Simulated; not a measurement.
# Thickness series of a Co/BN/Co junction, part 3 of 9

Wanted: T(E), the conductance and its decay constant for Co/BN/Co. Both electrodes are Co hcp(0001); the barrier is BN zinc blende(111) (whole bilayers). In the first transport cell, after relaxation, the nearest pair of electrode and barrier is Co–N at 1.96 Å, along the normal, at the lower face and Co–B at 2.44 Å, at a slant, at the upper one. All share a net of side 2.528 Å, which strains the lower electrode by +1.5 % and the barrier by -1.5 %, against typed lattice constants near PBE's. The first steps treat the bulk electrodes alone.

PBE DFT, plane waves, PAW files (the session's first sound run).

So far. Step 3 (Relaxing the interfaces): The largest force component on a free atom ends at 0.022 eV/Å. The work functions of the outer faces are 4.88 and 4.90 eV.

**4. The open system: T(E)**

This step: PBE DFT, plane waves, PAW files; ballistic transmission by layer matching between semi-infinite leads.

System of this step: Co/BN/Co. The cell holds 34 atoms: 26 Co, 4 N and 4 B. Its edges and angles: a = 2.528 Å, b = 2.528 Å, c = 72.707 Å, α = 90.0°, β = 90.0°, γ = 120.0°. Regions: left electrode, 13 atoms (13 Co); barrier, 8 atoms (4 N and 4 B); right electrode, 13 atoms (13 Co). Vacuum lies along c.

The relaxed core is set between ideal electrode layers (this cell holds 8 atomic planes between the electrodes; where that differs from the relaxed slab, whole periods were copied in or cut out without a new relaxation), which the solver continues as semi-infinite leads. A wide energy window on a coarse mesh (18×18) shows where the Fermi level lies against the barrier's bands; the projected density of states shows how far the metals' states reach in.

input.yaml reads:

```yaml
crystal:
  lattice:
    - [2.528, 0.0, 0.0]
    - [-1.264, 2.1893122208, 0.0]
    - [0.0, 0.0, 72.7069327309]
  atoms:
    - { symbol: Co, position: [0.0, 0.0, 0.0962769262], spin: 1.7 }
    - { symbol: Co, position: [0.33333333, 0.66666667, 0.1238175776], spin: 1.7 }
    - { symbol: Co, position: [0.0, 0.0, 0.151358229], spin: 1.7 }
    - { symbol: Co, position: [0.33333333, 0.66666667, 0.1788988804], spin: 1.7 }
    - { symbol: Co, position: [0.0, 0.0, 0.2064395317], spin: 1.7 }
    - { symbol: Co, position: [0.33333333, 0.66666667, 0.2339801831], spin: 1.7 }
    - { symbol: Co, position: [0.0, 0.0, 0.2615208345], spin: 1.7 }
    - { symbol: Co, position: [0.33333333, 0.66666667, 0.2890614859], spin: 1.7 }
    - { symbol: Co, position: [0.0, 0.0, 0.3166021372], spin: 1.7 }
    - { symbol: Co, position: [0.33333333, 0.66666667, 0.3441427886], spin: 1.7 }
    - { symbol: Co, position: [0.0, 0.0, 0.37168344], spin: 1.7 }
    - { symbol: Co, position: [0.33333333, 0.66666667, 0.3992240914], spin: 1.7 }
    - { symbol: Co, position: [0.0, 0.0, 0.4259362717], spin: 1.7 }
    - { symbol: "N", position: [0.0, 0.0, 0.4528393061] }
    - { symbol: B, position: [0.33333333, 0.66666667, 0.4592108828] }
    - { symbol: "N", position: [0.33333333, 0.66666667, 0.4816435843] }
    - { symbol: B, position: [0.66666667, 0.33333333, 0.4884872896] }
    - { symbol: "N", position: [0.66666667, 0.33333333, 0.5106275692] }
    - { symbol: B, position: [0.0, 0.0, 0.5174743237] }
    - { symbol: "N", position: [0.0, 0.0, 0.5397106408] }
    - { symbol: B, position: [0.33333333, 0.66666667, 0.5468199327] }
    - { symbol: Co, position: [0.66666667, 0.33333333, 0.5737807427], spin: 1.7 }
    - { symbol: Co, position: [0.0, 0.0, 0.6007759086], spin: 1.7 }
    - { symbol: Co, position: [0.66666667, 0.33333333, 0.62831656], spin: 1.7 }
    - { symbol: Co, position: [0.0, 0.0, 0.6558572114], spin: 1.7 }
    - { symbol: Co, position: [0.66666667, 0.33333333, 0.6833978628], spin: 1.7 }
    - { symbol: Co, position: [0.0, 0.0, 0.7109385141], spin: 1.7 }
    - { symbol: Co, position: [0.66666667, 0.33333333, 0.7384791655], spin: 1.7 }
    - { symbol: Co, position: [0.0, 0.0, 0.7660198169], spin: 1.7 }
    - { symbol: Co, position: [0.66666667, 0.33333333, 0.7935604683], spin: 1.7 }
    - { symbol: Co, position: [0.0, 0.0, 0.8211011196], spin: 1.7 }
    - { symbol: Co, position: [0.66666667, 0.33333333, 0.848641771], spin: 1.7 }
    - { symbol: Co, position: [0.0, 0.0, 0.8761824224], spin: 1.7 }
    - { symbol: Co, position: [0.66666667, 0.33333333, 0.9037230738], spin: 1.7 }
magnetization:
  spin_polarized: true
kpoints:
  mp_grid: { grid: [12, 12, 1] }
scf:
  occupations: { method: fermi_dirac, width: 0.1 }
  max_iter: 150
hamiltonian:
  xc: pbe
output:
  transmission:
    kmesh: [18, 18]
    e_range: [-3, 3]
    de: 0.1
    leads: [[5, 7], [27, 29]]
  dos: { projected: true, e_range: [-6, 5], de: 0.05 }
  write_potential: true
  write_density: true
  volumetric_format: npy
  elf: true
```

On the command line:

```console
$ dft run input.yaml --threads 4 --pin off --max-ram 12288MiB --backend cpu --events-out ev --progress --plain --runs-dir out
```

Numbers of over 12 decimals in the logs are rounded to 6 here.

Log:

```text
[...]
Crystal: 34 atoms, lattice volume = 402.402 Å³
Basis set: ecut = 420 eV, 7953 PW (Γ)
Bands: 311, of which v1, the nominal top of the filled ones, is band 237 counted from 1 (236 counted from 0)
Symmetry: 6 space group operations
[...]
k-points: 19 of 144 (time reversal used)
[...]
Starting moments: Σ|m| = 44.2 μB on 26 of 34 sites
[...]
SCF iter   1: F=—  HF=-135440.405405 eV  |F-HF|=—  |Δ(HF+E_count)|=         —  Δρ=9.35e-2 (↑3.55e-2 ↓9.35e-2)  dr2=9.50e1  dr2_m=6.01e0  M=44.790 μB ∫|m|=46.495 μB  β_m=0.30  ethr=3.10e-3  ⟨swp⟩=6.4  Hψ=44797  notcnv=0  defer=717
[...]
SCF iter  19: F=-135445.381108 eV  HF=-135445.381108 eV  |F-HF|=2.42e-8  |Δ(HF+E_count)|=   1.80e-9  Δρ=1.23e-6 (↑6.36e-7 ↓1.23e-6)  dr2=2.53e-8  dr2_m=4.81e-10  M=42.142 μB ∫|m|=46.527 μB  ethr=4.21e-12  ⟨swp⟩=10.8  Hψ=60078  notcnv=0
SCF 1 converged in 19 iterations: F = -135445.381108 eV  dr2 = 2.53e-8
[...]
transmission: 504 of 5032 steps passed
transmission: 1007 of 5032 steps passed
[...]
transmission: 5032 of 5032 steps passed
WARN: The output density's exchange-correlation potential varies sharply where the density is thin. Do not read a vacuum level from v_tot or v_xc, or from such a field of the output density. On a cell that repeats whose density bears no net charge and no dipole along the vacuum's axis use v_es (v_loc + v_h of the components); under efield.dipole_correction with no amplitude use v_es + v_field, which holds any externa [...]
SCF converged after 19 iterations
Magnetization: 42.1418 μB (258.0709 up, 215.9291 down)
Absolute magnetization: 46.5407 μB (∫|ρ↑−ρ↓|, with the PAW one-centre terms)
[...]
Per-site moments (μB) at R_I (Å): [(1.826913, 1.022122), (1.761091, 1.022122), (1.713307, 1.022122), (1.720038, 1.022122), (1.716227, 1.022122), (1.717203, 1.022122), (1.716808, 1.022122), (1.717262, 1.022122), (1.718720, 1.022122), (1.714793, 1.022122), (1.723610, 1.022122), (1.591288, 1.002150), (1.269917, 0.806865), (-0.011379, 0.631660), (0.00353484, 0.631660), (-0.00288908, 0.636087), (-0.000231898, 0.636087), ( [...]
Free energy (F): -135445.381108 eV
[...]
Internal energy: -135444.504686 eV  (E = F + TS)
E sigma→0 (E₀):  -135444.942897 eV
Entropy (-TS):   -0.876422 eV (-25.777 meV/atom)
Fermi energy:    13.695900 eV
[...]
--- Band table (eV; the first three rows and the last of 38) ---
  k-point 0 ↑: bands = [... 233 lower, 12.2443, 12.2580, 12.2580, 12.3694, 12.3694, 12.4111, 12.4111, 12.4962, ... 70 higher]
  k-point 1 ↑: bands = [... 233 lower, 12.1006, 12.1111, 12.1355, 12.1919, 12.2064, 12.2329, 12.2374, 12.2941, ... 70 higher]
  k-point 2 ↑: bands = [... 233 lower, 11.9781, 12.0518, 12.0661, 12.0983, 12.1197, 12.2066, 12.2151, 12.2562, ... 70 higher]
  k-point 18 ↓: bands = [... 233 lower, 14.7003, 14.7035, 14.7237, 14.7273, 14.7297, 14.7331, 14.7534, 14.7548, ... 70 higher]
--- Transmission ---
  basis      : 55 plane waves across, 68 finite elements along
  points     : 37, standing for a mesh of 18 x 18
  energies   : 61 from -3.000000 to 3.000000 eV about the Fermi level, 0.100000 eV apart; the leads are filled to 0.000000 eV, and channels, transmission and decay are at 0.000000 eV
  crystal 0  : Co2, at the sites [5, 7], period 4.0048 Å, over 24.03 Å; its Hamiltonian steps by up to 18.5 meV
    offset         : up to 0.0000 Å between an atom of the period and one for which it stands
    channels       : 5.956790e-1 up, 1.135802e0 down
    conductance    : none, the energies end too early or step too widely for 300 K: set another output.transmission.e_range or a lower de, or, where they end at an eighth of basis.ecutwfc, a higher one
    slowest decay  : 0.0698 /Å at (0.4444, 0.0000)
[...]
channels       : 5.956790e-1 up, 1.206790e0 down
[...]
slowest decay  : 0.0693 /Å at (0.4444, 0.0000)
  junction   : crystal 0 to crystal 1, 18.71 to 51.38 Å
    transmission   : 1.540131e-2 up, 3.624105e-3 down
[...]
```

Wall time 16 min (4 threads of Arm Neoverse V1, shared host); peak memory 6 GiB.

Reading the cycles: dr2 is the Hartree energy of the density residual (eV), the measure of convergence; HF is the Harris–Foulkes estimate of the energy, which meets the free energy F at convergence.

This step gave:

```
free energy                                : -135445.3811 eV
Fermi energy                               : 13.70 eV
magnetization                              : 42.14 μB
absolute magnetization                     : 46.54 μB
level to which the leads are filled        : 0 eV from the Fermi level
transmission at the Fermi level, spin up   : 0.01540
transmission at the Fermi level, spin down : 0.003624
potential step in the lower lead           : 18.5 meV
potential step in the upper lead           : 1.8 meV
```

Each spin. Transmission, zone mean against energy, zero at the Fermi level:

| energy (eV) | transmission, up | transmission, down |
| --- | --- | --- |
| -3.00 | 0.0973 | 0.147 |
| -2.70 | 0.284 | 0.170 |
| -2.40 | 0.227 | 0.151 |
| -2.20 | 0.261 | 0.119 |
| -2.10 | 0.175 | 0.148 |
| -1.90 | 0.0965 | 0.135 |
| -1.60 | 0.152 | 0.0519 |
| -1.30 | 0.0933 | 0.0183 |
| -1.00 | 0.0397 | 0.0503 |
| -0.70 | 0.0152 | 0.0368 |
| -0.40 | 0.0197 | 0.0207 |
| -0.10 | 0.0165 | 0.00947 |
| 0.00 | 0.0154 | 0.00362 |
| 0.10 | 0.0148 | 0.00307 |
| 0.40 | 0.0113 | 0.00288 |
| 0.70 | 0.00601 | 0.00268 |
| 1.00 | 0.00433 | 0.00265 |
| 1.30 | 0.00280 | 0.00195 |
| 1.60 | 0.00160 | 0.00148 |
| 1.90 | 0.00140 | 0.00189 |
| 2.10 | 0.00132 | 0.00168 |
| 2.40 | 0.00148 | 0.00155 |
| 2.70 | 0.00222 | 0.00242 |
| 3.00 | 0.00544 | 0.00205 |

Each spin. Table of open channels, zone mean by energy, zero at the Fermi level:

| energy (eV) | lower lead, up | upper lead, up | lower lead, down | upper lead, down |
| --- | --- | --- | --- | --- |
| -3.00 | 0.731 | 0.731 | 0.565 | 0.565 |
| -2.80 | 1.35 | 1.35 | 0.546 | 0.546 |
| -2.50 | 1.35 | 1.35 | 0.966 | 0.966 |
| -2.30 | 1.58 | 1.58 | 1.36 | 1.36 |
| -2.00 | 1.46 | 1.46 | 1.23 | 1.23 |
| -1.80 | 1.40 | 1.43 | 0.426 | 0.426 |
| -1.60 | 1.51 | 1.51 | 0.605 | 0.605 |
| -1.30 | 1.41 | 1.41 | 0.877 | 0.914 |
| -1.10 | 1.38 | 1.38 | 1.31 | 1.31 |
| -0.80 | 1.89 | 1.89 | 1.56 | 1.56 |
| -0.60 | 0.772 | 0.772 | 1.58 | 1.58 |
| -0.40 | 0.540 | 0.540 | 1.27 | 1.27 |
| -0.10 | 0.522 | 0.522 | 1.41 | 1.41 |
| 0.00 | 0.596 | 0.596 | 1.14 | 1.21 |
| 0.10 | 0.722 | 0.722 | 1.24 | 1.24 |
| 0.40 | 0.685 | 0.685 | 1.28 | 1.28 |
| 0.60 | 0.667 | 0.667 | 1.13 | 1.13 |
| 0.80 | 0.667 | 0.667 | 1.26 | 1.26 |
| 1.10 | 0.815 | 0.815 | 1.87 | 1.87 |
| 1.30 | 0.787 | 0.787 | 1.5 | 1.5 |
| 1.60 | 0.806 | 0.806 | 0.630 | 0.630 |
| 1.80 | 0.787 | 0.787 | 0.759 | 0.759 |
| 2.00 | 0.880 | 0.880 | 0.741 | 0.741 |
| 2.30 | 0.843 | 0.843 | 0.796 | 0.796 |
| 2.50 | 0.843 | 0.843 | 0.769 | 0.769 |
| 2.80 | 0.843 | 0.843 | 0.806 | 0.806 |
| 3.00 | 0.843 | 0.843 | 0.787 | 0.787 |

Transmission over k1 and k2. At 0.0000 eV from the Fermi level, spin up.

Values, 12 rows by 16 columns, each cell a mean:
```
0.000 0.000 0.001 0.001 0.001 0.000 0.001 0.001 0.001 0.000 0.000 0.000 0.000 0.000 0.000 0.000
0.000 0.001 0.003 0.004 0.003 0.002 0.003 0.004 0.004 0.002 0.000 0.000 0.000 0.000 0.000 0.000
0.000 0.000 0.003 0.005 0.008 0.012 0.015 0.012 0.008 0.005 0.002 0.000 0.000 0.000 0.000 0.000
0.000 0.000 0.002 0.005 0.014 0.030 0.047 0.049 0.030 0.015 0.005 0.002 0.000 0.000 0.000 0.000
0.000 0.001 0.003 0.006 0.018 0.050 0.109 0.166 0.145 0.078 0.030 0.009 0.004 0.002 0.000 0.000
0.000 0.001 0.003 0.005 0.012 0.038 0.106 0.218 0.155 0.178 0.075 0.024 0.008 0.004 0.002 0.000
0.000 0.000 0.001 0.003 0.005 0.014 0.043 0.109 0.192 0.186 0.109 0.045 0.015 0.005 0.003 0.001
0.000 0.000 0.000 0.000 0.001 0.004 0.013 0.033 0.068 0.087 0.069 0.037 0.016 0.005 0.002 0.000
0.000 0.000 0.000 0.000 0.000 0.001 0.003 0.006 0.011 0.018 0.020 0.015 0.009 0.005 0.002 0.000
0.000 0.000 0.000 0.000 0.000 0.000 0.001 0.003 0.005 0.005 0.005 0.005 0.005 0.005 0.003 0.000
0.000 0.000 0.000 0.000 0.000 0.000 0.000 0.000 0.002 0.002 0.001 0.001 0.001 0.002 0.002 0.000
0.000 0.000 0.000 0.000 0.000 0.000 0.000 0.000 0.000 0.000 0.000 0.000 0.000 0.000 0.000 0.000
```
Columns: k1 (b1) from -0.5 to 0.444; rows upwards: k2 (b2) from -0.5 to 0.444.

Open channels of the lower lead, spin up over k1 and k2. At 0.0000 eV from the Fermi level, spin up.

Values, 12 rows by 16 columns, each cell a mean:
```
0.07 0.89 1.22 0.33 0.33 0.33 0.33 1.52 0.37 0.52 0.00 0.00 0.00 0.00 0.00 0.00
0.07 0.74 1.00 1.00 1.00 1.00 1.00 1.00 1.04 1.04 0.00 0.00 0.00 0.00 0.00 0.00
0.00 0.22 1.00 1.00 1.00 1.00 1.00 1.00 1.00 1.00 0.78 0.19 0.00 0.00 0.00 0.00
0.00 0.22 1.00 1.00 1.00 1.00 1.00 1.00 1.00 1.00 1.00 0.85 0.30 0.00 0.00 0.00
0.07 0.74 1.00 1.00 1.00 1.00 1.00 1.00 1.00 1.00 1.00 1.00 1.00 0.56 0.59 0.07
0.07 0.74 1.00 1.00 1.00 1.00 1.00 1.00 1.00 1.00 1.00 1.00 1.00 1.00 1.26 0.15
0.00 0.30 1.11 0.81 1.00 1.00 1.00 1.00 1.00 1.00 1.00 1.00 1.00 1.00 1.00 1.30
0.00 0.00 0.00 0.15 0.70 1.00 1.00 1.00 1.00 1.00 1.00 1.00 1.00 1.00 1.00 0.11
0.00 0.00 0.00 0.00 0.00 0.44 0.93 1.00 1.00 1.00 1.00 1.00 1.00 1.00 1.00 0.11
0.00 0.00 0.00 0.00 0.00 0.00 0.26 0.93 1.00 1.00 1.00 1.00 1.00 1.00 1.00 0.11
0.00 0.00 0.00 0.00 0.00 0.00 0.00 1.19 0.74 1.19 0.67 0.67 0.67 0.67 1.19 1.33
0.00 0.00 0.00 0.00 0.00 0.00 0.00 0.00 0.07 0.52 0.00 0.00 0.00 0.00 0.52 0.07
```
Columns: k1 (b1) from -0.5 to 0.444; rows upwards: k2 (b2) from -0.5 to 0.444.

Transmission over k1 and k2. At 0.0000 eV from the Fermi level, spin dn; zeros and values more than six decades under the largest are shown at that floor.

log10 of the mean of each cell. Values, 12 rows by 16 columns:
```
-2.7 -2.4 -3.1 -3.2 -3.1 -3.4 -3.0 -2.9 -2.4 -2.7 -3.1 -3.5 -4.8 -4.9 -3.6 -3.1
-3.3 -3.2 -4.9 -3.2 -3.2 -3.9 -3.0 -3.5 -4.1 -3.2 -3.4 -3.8 -4.8 -5.1 -4.8 -3.8
-4.2 -3.1 -2.8 -3.8 -3.4 -3.0 -3.0 -2.9 -3.3 -3.2 -2.8 -3.5 -4.1 -4.9 -4.7 -4.9
-3.8 -3.4 -3.6 -4.6 -2.7 -2.0 -1.8 -1.8 -2.0 -2.7 -4.3 -3.6 -3.5 -3.8 -3.5 -3.5
-2.9 -3.0 -2.8 -4.0 -2.7 -1.8 -1.6 -1.5 -1.6 -1.7 -2.2 -3.1 -2.9 -3.1 -3.0 -2.9
-2.2 -2.4 -4.3 -4.1 -2.9 -1.9 -1.6 -1.5 -1.9 -1.5 -1.7 -2.1 -3.2 -4.3 -3.3 -2.3
-2.7 -2.8 -3.0 -3.2 -3.2 -2.7 -1.9 -1.6 -1.5 -1.5 -1.6 -1.9 -2.8 -3.8 -3.0 -2.9
-3.3 -3.2 -3.3 -3.1 -3.1 -4.0 -3.1 -2.0 -1.7 -1.6 -1.7 -1.9 -2.8 -5.0 -3.0 -3.3
-4.8 -4.8 -4.6 -4.9 -3.8 -3.4 -3.0 -3.5 -2.9 -2.6 -2.6 -2.7 -3.2 -3.9 -3.0 -3.3
-3.9 -4.9 -5.0 -5.1 -4.9 -3.8 -3.0 -3.6 -4.4 -3.7 -4.8 -4.5 -3.8 -3.8 -3.0 -3.4
-2.9 -3.2 -3.9 -4.9 -4.7 -3.5 -3.1 -2.7 -2.7 -3.0 -2.8 -3.4 -2.8 -3.1 -3.3 -2.5
-2.3 -2.8 -3.2 -4.1 -4.8 -3.7 -3.1 -2.7 -2.2 -2.7 -3.2 -3.7 -3.8 -3.7 -3.0 -2.5
```
Columns: k1 (b1) from -0.5 to 0.444; rows upwards: k2 (b2) from -0.5 to 0.444.

Open channels of the lower lead, spin down over k1 and k2. At 0.0000 eV from the Fermi level, spin dn.

Values, 12 rows by 16 columns, each cell a mean:
```
1.15 2.04 1.00 1.00 1.00 1.00 1.00 1.00 2.19 1.00 1.00 1.00 1.00 1.00 1.00 1.00
1.00 1.00 1.00 1.00 1.00 1.00 1.00 1.00 1.00 1.00 1.00 1.00 1.00 1.00 1.00 1.00
1.00 1.00 1.00 1.00 1.00 0.56 0.33 0.93 1.00 1.00 1.00 1.00 1.00 1.00 1.00 1.00
1.00 1.00 1.00 0.70 0.70 1.44 1.67 1.67 1.59 0.85 0.56 1.00 1.00 1.00 1.00 1.00
1.00 1.00 1.00 0.70 0.70 1.67 2.00 2.00 2.00 1.85 1.00 0.63 1.00 1.00 1.00 1.00
2.33 2.04 1.00 1.00 1.00 1.67 2.00 2.00 2.59 2.00 1.89 1.37 1.00 1.00 1.00 2.19
1.00 1.00 1.00 1.00 1.00 0.78 1.44 1.96 2.00 2.00 2.00 1.56 0.81 0.89 1.00 1.00
1.00 1.00 1.00 1.00 1.00 0.78 0.41 1.22 2.00 2.00 2.00 1.56 0.44 0.67 1.00 1.00
1.00 1.00 1.00 1.00 1.00 1.00 1.00 1.00 1.00 0.93 0.67 0.81 1.00 1.00 1.00 1.00
1.00 1.00 1.00 1.00 1.00 1.00 1.00 1.00 1.00 0.93 0.67 0.81 1.00 1.00 1.00 1.00
1.00 1.00 1.00 1.00 1.00 1.00 1.00 1.00 1.59 1.00 1.00 1.00 1.00 1.00 1.00 1.59
2.19 1.00 1.00 1.00 1.00 1.00 1.00 1.00 2.78 1.00 1.00 1.00 1.00 1.00 1.00 1.59
```
Columns: k1 (b1) from -0.5 to 0.444; rows upwards: k2 (b2) from -0.5 to 0.444.

Projected DOS an atom over height of the atomic layer and energy from the Fermi level. Layers: Co Co Co Co Co Co Co Co Co Co Co Co Co N B N B N B N B Co Co Co Co Co Co Co Co Co Co Co Co Co; projections on atoms miss part of the total, and the computed bands can run out at the top of the range; a column is the mean of 3 neighbouring layers, the last of those left over.

Ten even steps from '0' (0.00 states/eV) to '9' (3.05 states/eV), each cell a mean:
```
000000000000
000000000000
000000000000
000000000000
000000000000
000000000000
111000011101
455410035543
433410043345
322210032223
333310033333
999930099998
766620076679
544520054446
777730077778
666621066666
444421044443
344421034443
333311033332
222211122221
011111101110
000001100000
```
Columns: height of the atomic layer (Å) from 9 to 65.7 (not evenly spaced); rows upwards: energy from the Fermi level (eV) from -6 to 5.

Spin density in the ca plane at fractional y = 0.000, with atoms of Co and N and B within 0.2 Å of it.

Ten even steps from '0' (-0.1 e/Å³) to '9' (5.9 e/Å³), each cell a mean:
```
00000000000000000000000000000252000000002510
00000000000000000000000000000010000000000100
00000000000000000000000000000000000000000000
00000000000000000000000000000000000000000000
00000000000000000000000000000000000000000000
00000000000000000000000000000000000000000000
00000000000000000000000000000131000000001310
00000000000000000000000000000393000000004930
```
Columns run along c (16.0 Å, from fractional 0.45 to 0.67 of the cell), rows up along a (2.5 Å). Atoms in or near the plane, at fractional coordinates: N at (0.45, 0.00), B at (0.52, 0.00), N at (0.54, 0.00), Co at (0.60, 0.00), Co at (0.66, 0.00).

Electrostatic potential energy in the ca plane at fractional y = 0.000, with atoms of Co and N and B within 0.2 Å of it. With pseudopotentials it is smooth inside the atoms' cores, unlike the true potential.

Ten even steps from '0' (-50 eV) to '9' (15 eV), each cell a mean:
```
79999984002799999830027830389999999973037511
89989997335899899963359975799999999986578855
99877999878998779997789999899998899998899998
99756899999997568999999999889988889988999998
99767899989997668998899999889998889998999998
99988998546999889975579987899999999998789977
89999995113799999841138842489999999984258623
79999983001699999830027720289999999971027400
```
Columns run along c (16.0 Å, from fractional 0.33 to 0.55 of the cell; values clipped at the 3rd and 97th percentile), rows up along a (2.5 Å). Atoms in or near the plane, at fractional coordinates: Co at (0.37, 0.00), Co at (0.43, 0.00), N at (0.45, 0.00), B at (0.52, 0.00), N at (0.54, 0.00).

ELF in the ca plane at fractional y = 0.000, with atoms of Co and N and B within 0.2 Å of it. It is the smooth field of the valence electrons, not physical close to the nuclei.

Ten even steps from '0' (0.02) to '9' (0.97), each cell a mean:
```
54650000000131158636511223322696223223227961
78841134311366446778521111221343122112213431
57632478632477522466432111122111221111221112
23323689833567410133333112122222221211222222
35522578732577511355332111122111221111221112
78741246411367534688522111121222121111212221
66750011100243258757511222322575122223225751
41551000000110069505510233322798223333128972
```
Columns run along c (16.0 Å, from fractional 0.45 to 0.67 of the cell), rows up along a (2.5 Å). Atoms in or near the plane, at fractional coordinates: N at (0.45, 0.00), B at (0.52, 0.00), N at (0.54, 0.00), Co at (0.60, 0.00), Co at (0.66, 0.00).

At the Fermi level the transmission is 0.015 (up) and 0.0036 (down), as a zone mean for one spin on this coarse mesh. At the Fermi level the layers of this cell's barrier hold from 0.0062 to 0.15 states an eV and atom. In the worse lead the potential repeats within 18 meV, which the program lets pass.

(Continued in part 4 of 9.)

[Logs are printed without paths, hosts, clocks, repeated set-up lines and the standing remarks that a program may print on its own settings, such as how far it seeks lower states.]

[Hosts, paths, dates, database ids (printed as entryN), source tags and the programs' standing remarks are cut or masked in the printed files.]
